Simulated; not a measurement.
## Formation energy of ThSeO in the PbFCl-type structure

The computed numbers are results of PBE, scalar-relativistic (no spin polarisation) in a plane-wave PAW code at 420 eV, 8×8×4 k-mesh, Gaussian smearing of 0.05 eV. The datasets are the program's generated set soft_2.

The start was a prototype's sites filled with these elements; the Crystallography Open Database holds the compound in this structure.

It takes space group P4/nmm (No. 129, tetragonal). Conventional cell: a = 4.039 Å, b = 4.039 Å, c = 7.103 Å, α = 90.00°, β = 90.00°, γ = 90.00°. Th (site symmetry 4mm) is surrounded by 4 O at 2.42 Å. Around O (site symmetry -4m2) lie 4 Th at 2.42 Å. Se (site symmetry 4mm) has 5 Th at 3.12 to 3.19 Å and 4 O at 3.28 Å and 4 Se at 3.45 Å as nearest neighbours. (Shells end 15 % past the nearest neighbour.)

The elements were computed in their standard states (gases as isolated molecules) with the same datasets, cutoff and functional (metals past bismuth relaxed, though not below 94.5 % of their measured volumes, the rest of the way estimated from pressure and bulk modulus). Total energies depend on the potentials used, so only differences within one code and one set of settings carry meaning.

Energy of the relaxed cell (6 atoms, smearing extrapolated to zero): -38552.866 eV. Elements, in eV/atom: Th -13233.677, O -564.968, Se -5469.079.

What is the formation energy?

[-38552.866 − (2 × -13233.677 + 2 × -564.968 + 2 × -5469.079)] / 6 = -2.90 eV/atom, or -280 kJ per mole of atoms.

The value is for 0 K, without zero-point energy and without any correction for the binding of gas molecules. Uncorrected semilocal values for oxides, chalcogenides and halides often miss by tenths of an eV an atom. A negative value shows stability against the elements alone, not against other compounds or structures.

Bader charges against formal ones: Th +2.43 (+4), O −1.32 (−2), Se −1.10 (−2). The cations give up 61 % of the formal charge; Bader charges stay under formal ones because the anions' density reaches into the cations' basins, the more so the higher the formal charge and the softer the anion.

Formal charges Th⁴⁺, O²⁻, Se²⁻ balance and leave closed shells on every ion, so a band insulator is expected, and the gap is 0.79 eV.

Kohn–Sham gaps of semilocal functionals lie under measured ones, often by a third or more. No spin–orbit coupling, a notable omission for heavy elements.

Wall-clock times with 6 atoms in the input, where recorded: PBE fixed-volume relaxation (7 runs), 13 to 38 s each; PBE single point, 23 s. They ran on 4 threads of Arm Neoverse V2. Launch command: `dft run input.yaml --threads 4 --pin off --max-ram 6144MiB --backend cpu --events-out ev --progress --plain --runs-dir out`. Each time covers all that its run computed. The hosts were shared, and the program was a development build.
